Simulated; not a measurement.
Gd4Si8Ag7: frames of a relaxation, V_Ag, charge +0, atoms relaxed at the host's cell

Level of theory: PBEsol, collinear spin, scalar-relativistic; plane waves to 420 eV (PAW set soft_2), k-mesh 4×4×2 shifted by half a step.

Positions in Å and forces in eV/Å; free energies count from the last frame.

```
19
Lattice="4.126 -4.126 0.000 -4.126 -4.126 0.000 0.000 0.000 -10.598" Properties=species:S:1:pos:R:3:forces:R:3 pbc="T T T" step=1 dE=0.245eV
Gd    0.000    0.000    0.000    0.024    0.045   -0.184
Gd    2.063   -2.063   -5.299    0.064   -0.055    0.115
Gd    0.000   -4.126    0.000    0.030   -0.024   -0.229
Gd    2.063   -6.188   -5.299   -0.006   -0.054    0.122
Ag    0.000   -2.063   -7.949    0.000    0.002    0.002
Ag   -2.063   -4.126   -2.650    0.166    0.027    0.005
Ag    0.000   -6.188   -7.949    0.000   -0.006    0.003
Ag   -0.011   -2.034   -2.679    0.043   -0.243    0.141
Ag    2.063   -4.126   -7.949   -0.007   -0.003   -0.009
Ag   -0.020   -6.252   -2.700    0.066    0.220    0.192
Ag   -2.063   -4.126   -7.949    0.011    0.002   -0.009
Si    0.000    0.000   -6.444    0.169   -0.004   -0.540
Si    2.061   -2.083   -1.126    0.040   -0.256   -0.697
Si    0.000   -4.126   -6.444   -0.192    0.007   -0.370
Si   -2.030   -2.020   -1.113   -0.256    0.149   -0.903
Si   -2.063   -2.063   -9.453    0.008   -0.187    0.277
Si    0.057   -4.130   -4.193    0.108   -0.051    0.980
Si   -2.063   -6.188   -9.453   -0.005    0.173    0.159
Si   -4.127   -4.174   -4.211   -0.263    0.257    0.944
```

```
19
Lattice="4.126 -4.126 0.000 -4.126 -4.126 0.000 0.000 0.000 -10.598" Properties=species:S:1:pos:R:3:forces:R:3 pbc="T T T" step=2 dE=0.039eV
Gd    0.011    0.004   -0.086   -0.045   -0.036    0.157
Gd    2.074   -2.065   -5.232   -0.037   -0.005   -0.115
Gd   -0.005   -4.129   -0.096    0.022    0.024    0.187
Gd    2.066   -6.209   -5.232    0.023    0.066   -0.119
Ag   -0.002   -2.065   -7.952    0.006    0.004   -0.007
Ag   -2.047   -4.127   -2.644   -0.020    0.003   -0.046
Ag    0.000   -6.190   -7.952    0.000   -0.004   -0.007
Ag   -0.009   -2.054   -2.660    0.065   -0.060    0.021
Ag    2.060   -4.130   -7.954    0.004    0.003   -0.007
Ag   -0.009   -6.208   -2.664    0.058    0.038    0.023
Ag   -2.061   -4.128   -7.954   -0.003   -0.005   -0.009
Si    0.009    0.000   -6.412    0.085   -0.036   -0.290
Si    2.065   -2.144   -1.190   -0.045   -0.110   -0.257
Si   -0.011   -4.128   -6.408   -0.064   -0.006   -0.228
Si   -2.065   -1.974   -1.191   -0.005    0.074   -0.305
Si   -2.066   -2.076   -9.496    0.025   -0.069    0.210
Si    0.102   -4.134   -4.115    0.067    0.023    0.306
Si   -2.064   -6.182   -9.491    0.000    0.080    0.157
Si   -4.180   -4.136   -4.128   -0.136    0.015    0.331
```

```
19
Lattice="4.126 -4.126 0.000 -4.126 -4.126 0.000 0.000 0.000 -10.598" Properties=species:S:1:pos:R:3:forces:R:3 pbc="T T T" step=4 dE=0.000eV
Gd    0.010   -0.004   -0.052   -0.010    0.005   -0.006
Gd    2.065   -2.057   -5.261    0.003   -0.016    0.008
Gd   -0.006   -4.129   -0.051    0.015    0.000   -0.007
Gd    2.066   -6.200   -5.261    0.002    0.012    0.007
Ag    0.002   -2.065   -7.955    0.005   -0.001   -0.002
Ag   -2.058   -4.129   -2.656   -0.002   -0.002   -0.002
Ag    0.002   -6.193   -7.954   -0.001    0.004   -0.004
Ag    0.003   -2.067   -2.657    0.001    0.002    0.000
Ag    2.065   -4.129   -7.956    0.001    0.002    0.001
Ag    0.004   -6.192   -2.656   -0.002    0.001   -0.001
Ag   -2.060   -4.129   -7.955   -0.005   -0.003    0.003
Si    0.020   -0.003   -6.414   -0.012   -0.002   -0.017
Si    2.066   -2.179   -1.218    0.001   -0.022    0.018
Si   -0.016   -4.129   -6.417    0.016    0.003   -0.004
Si   -2.059   -1.952   -1.218   -0.002    0.019    0.019
Si   -2.061   -2.085   -9.494    0.002    0.019    0.004
Si    0.118   -4.130   -4.096    0.015    0.002   -0.009
Si   -2.060   -6.173   -9.495   -0.002   -0.021    0.009
Si   -4.234   -4.129   -4.093   -0.025   -0.002   -0.018
```

Caveats: Gd without a U keeps its half-filled shell, but its 4f levels lie too near the Fermi level; open f or d shells may hold a state above the lowest.

Wall time of the runs: PBEsol single point (20 atoms), 4.1 s; PBEsol cell relaxation (2 runs, 5 atoms), 8.5 to 18 s each; PBEsol relaxation (19 atoms), 1.8 min. They ran on 8 threads of Intel Xeon 6975P-C (Granite Rapids). Launch command: `dft run input.yaml --threads 8 --pin off --max-ram 14336MiB --backend cpu --events-out ev --progress --plain --runs-dir out`. The times give a sense of scale, and aren't a controlled comparison. The machines were shared with other jobs. The program was a development build.
